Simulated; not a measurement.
Trial structures of Si3Sn: starts and ends

Level of theory: DFT PBE, scalar-relativistic, plane waves, PAW. Settings: cutoff 420 eV, Γ-centred meshes spaced at most about 0.3 Å⁻¹, and about 0.25 Å⁻¹ or finer for metals (2π included), Gaussian smearing. No spin polarisation in the final relaxations.

Each guess was relaxed in cell and atoms at zero pressure, within the symmetry of its start. Temperature and zero-point effects are left out. Coordination counts Si atoms around Sn (those within 1.25 times the shortest such distance or 1.15 times the sum of covalent radii, 1.27 where that leaves under three; a plus sign parts nearer from farther groups; the shortest distance is added where it exceeds 1.18 times the sum of covalent radii).

```
guess    made from  start group  V start (Å³/atom)             end group  V end (Å³/atom)  coordination at the end  gap on mesh (eV)  E over the lowest end (meV/atom)
    1  random cell        Im-3m               21.9                 Im-3m             19.6                     Sn 6                 0                                 0
    2   CuAu3 type        Pm-3m               16.3  Pm-3m (Cu3Au (L1_2))             18.6         Sn 12 from 3.0 Å                 0                               167
    3   EuAu3 type        Fm-3m               18.0   Fm-3m (BiF3 (D0_3))             18.3                   Sn 8+6                 0                               137
    4    V3Si type        Pm-3n               17.2                     ?                ?                        ?                 ?                                 ?
    5  random cell       P4/mmm               17.8                P4/mmm             22.8                     Sn 8                 0                               359
```

Guess 4 as it starts:

Space group Pm-3n (No. 223). a = 5.160 Å, b = 5.160 Å, c = 5.160 Å, α = 90.00°, β = 90.00°, γ = 90.00°
| atom | site | symmetry | x | y | z |
| --- | --- | --- | --- | --- | --- |
| Si | 6c | -4m.2 | 0.2500 | 0.0000 | 0.5000 |
| Sn | 2a | m-3. | 0.0000 | 0.0000 | 0.0000 |

Problem. Predict the end of this guess and its energy over the lowest end.

Solution. It ends in the A15 type, space group Pm-3n (No. 223), with a = 5.320 Å, 18.8 Å³/atom and no gap. It lies 215 meV/atom over the lowest end, above guess 2 and below guess 5. Counting Si atoms around Sn, this end has Sn 12 from 3.0 Å and the lowest (guess 1) has Sn 6.

```
Si Sn
1.0
     5.31972    0.00000    0.00000
     0.00000    5.31972    0.00000
     0.00000    0.00000    5.31972
Si Sn
6 2
Cartesian
  1.3299 0.0000 2.6599
  2.6599 3.9898 0.0000
  3.9898 0.0000 2.6599
  2.6599 1.3299 0.0000
  0.0000 2.6599 3.9898
  0.0000 2.6599 1.3299
  0.0000 0.0000 0.0000
  2.6599 2.6599 2.6599
```

Energies over the elements count from the elements' standard structures at the same level, with no fitted energy shifts. The references include grey tin.

Problem. Is the lowest end bound against the elements?

Solution. No: its formation energy is +0.46 eV/atom. A positive value: parting into the elements would lower its energy.

Cells relaxed within their symmetry can be saddle points. A lower structure may well exist outside this small set. Some candidate types were left out of the draw beforehand, so a known form may be missing.

Run times: 5 of the runs behind this (PBE cell relaxation; inputs of 4 to 8 atoms) needed 40 s to 7.1 min of wall time each (median 64 s), on one thread of Intel Xeon at 2.5 GHz (Skylake/Cascade Lake). Launch command: `dft run input.yaml --threads 1 --pin off --max-ram 2560MiB --backend cpu --events-out ev --progress --plain --runs-dir out`. The hosts were shared, and the program was a development build.
